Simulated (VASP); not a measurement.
# MoS₂: forms and broadenings of the independent-particle spectrum

MoS₂, P6_3/mmc (no. 194), 6 atoms in the cell. PBE, independent-particle dielectric function; PAW potentials Mo_sv, S (PBE set).

## Input

INCAR.step1:
```
PREC = Accurate ; ENCUT = 300
ISMEAR = 0 ; SIGMA = 0.02
EDIFF = 1E-8 ; LASPH = True
KPAR = 4 ; LWAVE = False
LCHARG = False ; LEPSILON = True
```

INCAR.step2, as INCAR.step1 but for:
```
- LWAVE = False
- LEPSILON = True
+ LWAVE = True
+ NBANDS = 90
```

INCAR.step3:
```
PREC = Accurate ; ENCUT = 300
ISMEAR = 0 ; SIGMA = 0.02
EDIFF = 1E-7 ; LASPH = True
KPAR = 4 ; LWAVE = False
LCHARG = False ; LOPTICS = True
NBANDS = 90 ; NEDOS = 2000
CSHIFT = 0.1 ; ALGO = None
NELM = 1 ; ISTART = 1
```

INCAR.step4, as INCAR.step3 but for:
```
+ LNABLA = True
```

INCAR.step5, as INCAR.step4 but for:
```
- LNABLA = True
+ LPEAD = True
+ IPEAD = 2
```

INCAR.step6, as INCAR.step5 but for:
```
- IPEAD = 2
+ IPEAD = 3
```

INCAR.step7 changes the same tag again: IPEAD = 4.

INCAR.step8, as INCAR.step7 but for:
```
- CSHIFT = 0.1
- LPEAD = True
- IPEAD = 4
+ CSHIFT = 0.05
```

INCAR.step9, as INCAR.step8 but for:
```
- CSHIFT = 0.05
+ CSHIFT = 0.01
```

INCAR.step10 changes the same tag again: CSHIFT = 0.5.

INCAR.step11, as INCAR.step10 but for:
```
- ISMEAR = 0
- CSHIFT = 0.5
+ ISMEAR = -5
+ CSHIFT = 0.1
```

INCAR.step12, as INCAR.step11 but for:
```
- ISMEAR = -5
- SIGMA = 0.02
+ ISMEAR = 0
+ SIGMA = 0.2
```

INCAR.step13, as INCAR.step12 but for:
```
- SIGMA = 0.2
+ SIGMA = 0.02
+ OMEGAMAX = 12
```

INCAR.step14, as INCAR.step13 but for:
```
- OMEGAMAX = 12
+ OMEGAMAX = 60
```

KPOINTS:
```
k-points
0
Gamma
  8 8 2
```

POSCAR:
```
MoS2
1.0
    3.1690000000      0.0000000000      0.0000000000
   -1.5845000000      2.7444345046      0.0000000000
    0.0000000000      0.0000000000     12.3240000000
Mo S
2 4
Direct
    0.6666666667      0.3333333333      0.7500000000
    0.3333333333      0.6666666667      0.2500000000
    0.6666666667      0.3333333333      0.3770000000
    0.3333333333      0.6666666667      0.8770000000
    0.6666666667      0.3333333333      0.1230000000
    0.3333333333      0.6666666667      0.6230000000
```

Commands (each step's output is kept before the next begins):
```
cat potpaw_PBE.64/Mo_sv/POTCAR potpaw_PBE.64/S/POTCAR > POTCAR
cp INCAR.step1 INCAR
mpirun -np 4 vasp_std > vasp.out
rm WAVECAR CHG
cp INCAR.step2 INCAR
mpirun -np 4 vasp_std > vasp.out
cp INCAR.step3 INCAR
mpirun -np 4 vasp_std > vasp.out
cp INCAR.step4 INCAR
mpirun -np 4 vasp_std > vasp.out
cp INCAR.step5 INCAR
mpirun -np 4 vasp_std > vasp.out
cp INCAR.step6 INCAR
mpirun -np 4 vasp_std > vasp.out
cp INCAR.step7 INCAR
mpirun -np 4 vasp_std > vasp.out
cp INCAR.step8 INCAR
mpirun -np 4 vasp_std > vasp.out
cp INCAR.step9 INCAR
mpirun -np 4 vasp_std > vasp.out
cp INCAR.step10 INCAR
mpirun -np 4 vasp_std > vasp.out
cp INCAR.step11 INCAR
mpirun -np 4 vasp_std > vasp.out
cp INCAR.step12 INCAR
mpirun -np 4 vasp_std > vasp.out
cp INCAR.step13 INCAR
mpirun -np 4 vasp_std > vasp.out
cp INCAR.step14 INCAR
mpirun -np 4 vasp_std > vasp.out
```

## Result

- Direct gap on the mesh (eV): 1.94
- Gap on the mesh (eV): 1.00
- Bands: 90

One ground state, settings moved in the last step alone:

| Settings | ε at zero frequency | Mean energy of the absorption, weighted by Im ε (eV) | Time (s) |
|---|---|---|---|
| longitudinal form, CSHIFT 0.1 | 14.04 | 5.64 | 3 |
| transversal form (LNABLA) | 14.90 | 5.75 | 3 |
| finite differences (LPEAD), order 2 | 13.79 | 5.69 | 7 |
| finite differences (LPEAD), order 3 | 13.86 | 5.68 | 9 |
| finite differences (LPEAD), order 4 | 13.90 | 5.67 | 12 |
| CSHIFT 0.5 | 13.78 | 5.70 | 4 |
| tetrahedron method | 13.78 | 5.69 | 4 |
| SIGMA 0.2 | 14.06 | 5.64 | 4 |
| OMEGAMAX 12, which cuts the spectrum short | 13.41 | 5.61 | 4 |
| OMEGAMAX 60 | 14.04 | 5.64 | 4 |

The mean energy covers the spectrum up to 12 eV.

On the same mesh, density-functional perturbation theory with local fields gives ε = 12.37.

Limits: The 8×8×2 mesh is coarse for a spectrum: peaks stand apart that a denser mesh merges; ε and the spectrum are means over the tensor's diagonal, which can differ by direction here.

VASP 6.6.1 took 244 s on 4 cores (Intel Xeon Platinum 8259CL @ 2.50GHz (Skylake/Cascade Lake)), a shared host.
